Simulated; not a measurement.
## Single run: NbCuN₂

Input:

```yaml
crystal:
  lattice:
    - [3.155066, 0.005196, 0.007949]
    - [-1.573033, 2.722593, -0.001599]
    - [0.011734, -1.811708, 5.839453]
  atoms:
    - { symbol: Nb, position: [0.50258, 0.995227, 0.499957] }
    - { symbol: Cu, position: [0.005495, 0.01505, 0.006933] }
    - { symbol: "N", position: [0.126665, 0.251056, 0.341918] }
    - { symbol: "N", position: [0.868961, 0.77391, 0.640553] }
kpoints:
  mp_grid: { grid: [7, 7, 3], shift: [0.0, 0.0, 0.0] }
magnetization:
  spin_polarized: true
scf:
  occupations: { method: gaussian, width: 0.001 }
hamiltonian:
  pseudopotentials: { kind: paw }
  xc: lda
  hubbard:
    projectors: all-electron-ortho-atomic
    sites:
      - { species: Cu, l: d, u_eff: 2.19 }
      - { species: Nb, l: d, u_eff: 3.69 }
    double_counting: amf
basis:
  ecutwfc: 420
output:
  forces: true
  stress: true
  eigenvalues: true
```

Run with:

```bash
dft run input.yaml --threads 1 --pin off --max-ram 2560MiB --backend cpu --events-out ev --progress --plain --runs-dir out
```

Origin of the cell: a cell with some sites substituted, so it need not be a known compound.

Output (shortened):

```
SCF iter   1: F=—  HF=-11749.934009 eV  Δρ=8.19e-2  dr2=1.33e1  dr2_m=0.00e0  M=0.000 μB ∫|m|=0.000 μB
SCF iter   2: F=—  HF=-11747.526246 eV  Δρ=4.20e-2  dr2=2.47e0  dr2_m=0.00e0  M=0.000 μB ∫|m|=0.000 μB  defer=127
SCF iter   3: F=—  HF=-11744.867630 eV  Δρ=1.08e-1  dr2=6.02e0  dr2_m=1.56e0  M=2.190 μB ∫|m|=2.190 μB  defer=134
SCF iter   4: F=—  HF=-11746.702623 eV  Δρ=6.94e-2  dr2=4.91e-1  dr2_m=1.32e0  M=0.000 μB ∫|m|=0.153 μB  defer=67
SCF iter   5: F=—  HF=-11746.854157 eV  Δρ=4.64e-2  dr2=2.15e-1  dr2_m=7.57e-1  M=0.000 μB ∫|m|=0.113 μB  defer=200
SCF iter   6: F=—  HF=-11747.220231 eV  Δρ=5.31e-2  dr2=1.98e0  dr2_m=1.92e-1  M=0.000 μB ∫|m|=0.086 μB  defer=272
SCF iter   7: F=—  HF=-11747.048046 eV  Δρ=5.68e-3  dr2=4.33e-2  dr2_m=5.27e-4  M=0.000 μB ∫|m|=0.020 μB  defer=266
SCF iter   8: F=—  HF=-11747.042519 eV  Δρ=2.15e-3  dr2=7.67e-3  dr2_m=0.00e0  M=0.000 μB ∫|m|=0.000 μB
SCF iter   9: F=—  HF=-11747.044493 eV  Δρ=3.32e-3  dr2=1.76e-2  dr2_m=0.00e0  M=0.000 μB ∫|m|=0.000 μB  defer=133  recentre
SCF iter  10: F=—  HF=-11747.041526 eV  Δρ=7.89e-4  dr2=8.37e-4  dr2_m=0.00e0  M=0.000 μB ∫|m|=0.000 μB  defer=133
SCF iter  11: F=—  HF=-11747.041483 eV  Δρ=2.76e-4  dr2=1.61e-4  dr2_m=0.00e0  M=0.000 μB ∫|m|=0.000 μB  defer=133
SCF iter  12: F=—  HF=-11747.041471 eV  Δρ=5.66e-5  dr2=5.75e-6  dr2_m=0.00e0  M=0.000 μB ∫|m|=0.000 μB  defer=133
SCF iter  13: F=—  HF=-11747.041463 eV  Δρ=3.06e-5  dr2=1.02e-6  dr2_m=0.00e0  M=0.000 μB ∫|m|=0.000 μB  defer=133
SCF iter  14: F=—  HF=-11747.041465 eV  Δρ=1.07e-5  dr2=2.56e-7  dr2_m=0.00e0  M=0.000 μB ∫|m|=0.000 μB  defer=133
SCF iter  15: F=-11747.041465 eV  HF=-11747.041465 eV  Δρ=3.94e-6  dr2=1.69e-8  dr2_m=0.00e0  M=0.000 μB ∫|m|=0.000 μB
SCF iter  16: F=-11747.041465 eV  HF=-11747.041465 eV  Δρ=1.48e-6  dr2=2.22e-9  dr2_m=0.00e0  M=0.000 μB ∫|m|=0.000 μB
SCF 1 converged in 16 iterations: F = -11747.041465 eV  dr2 = 2.22e-9
SCF converged after 16 iterations
an eigenvalue changed by more than its tolerance at an iteration that met the thresholds in force, so the SCF went on 1 time: the last check found none over its tolerance
Magnetization: 0.0000 μB (21.0000 up, 21.0000 down)
Absolute magnetization: 0.0000 μB (∫|ρ↑−ρ↓|)
Spin contamination: 0.0000 ħ² per cell (⟨S²⟩ above its minimum at these occupations)
Per-site moments (μB) at R_I (Å): [(0.0, 0.791135), (0.0, 0.807307), (0.0, 0.807307), (0.0, 0.791135)]
Free energy (F): -11747.041465 eV
Harris-Foulkes:  -11747.041465 eV  (|F-HF|=3.51e-10)
Internal energy: -11747.041465 eV  (E = F + TS)
E sigma→0 (E₀):  -11747.041465 eV
Fermi energy:    12.246492 eV
--- Per-component energies (eV) ---
  E_band       = -556.185426
  E_kinetic    = 961.049988
  E_local      = -6252.255062  (includes V_loc(G=0)·N_el)
  E_nonlocal   = 614.814071
  E_hartree    = 2605.347455
  E_xc         = -381.763583
  E_vxc        = -479.206028  (∫ρ·V_xc dr)
  E_hubbard    = -0.123629  (on-site DFT+U / exact-exchange correction)
  E_vhub       = -0.247257  (the Hubbard potential's part of the band-sum identity)
  E_paw        = -4798.457634  (= ΣΔE_a)
  E_vpaw       = -611.034783  (= ΣTr[D̂ρ^β])
  E_aug_tail   = 0.000430  (compensation charges beyond the density's cutoff)
  E_ewald      = -4496.688941
  E_core_change = 1.035443  (= ΣΔE_core)
  E_smearing   = -0.000000  (= −TS)
  Σ components = -11747.041465   (vs F -11747.041465, Δ=0.00e0)
DFT+U double counting: amf (around mean field; hamiltonian.hubbard.double_counting)
--- Forces (eV/Å), atoms counted from 1 ---
  atom   1  Nb    -0.564576     0.601120    -0.363482
  atom   2  Cu    -0.089564     0.088976    -0.317963
  atom   3  N     -0.420192    -0.531358    -4.552240
  atom   4  N      1.074335    -0.158743     5.233685
  max |Σ_I F_I| component: 4.80e-6 eV/Å
--- Stress (GPa, compression-positive) ---
       10.771097      -2.701112       3.614101
       -2.701112      11.380392       0.972512
        3.614102       0.972512      -7.733797
  P = ⅓ Tr σ = 4.8059 GPa (48.059 kbar)
Occupation matrices written to <dir>
```

Caveats: spin is on but no moment was typed; the given cell is far from equilibrium, with atoms too close or a volume far off.

Time: 23 s on 1 thread of Arm Neoverse V2, on a shared host, peak memory 0.54 GiB, from the program's own first density.
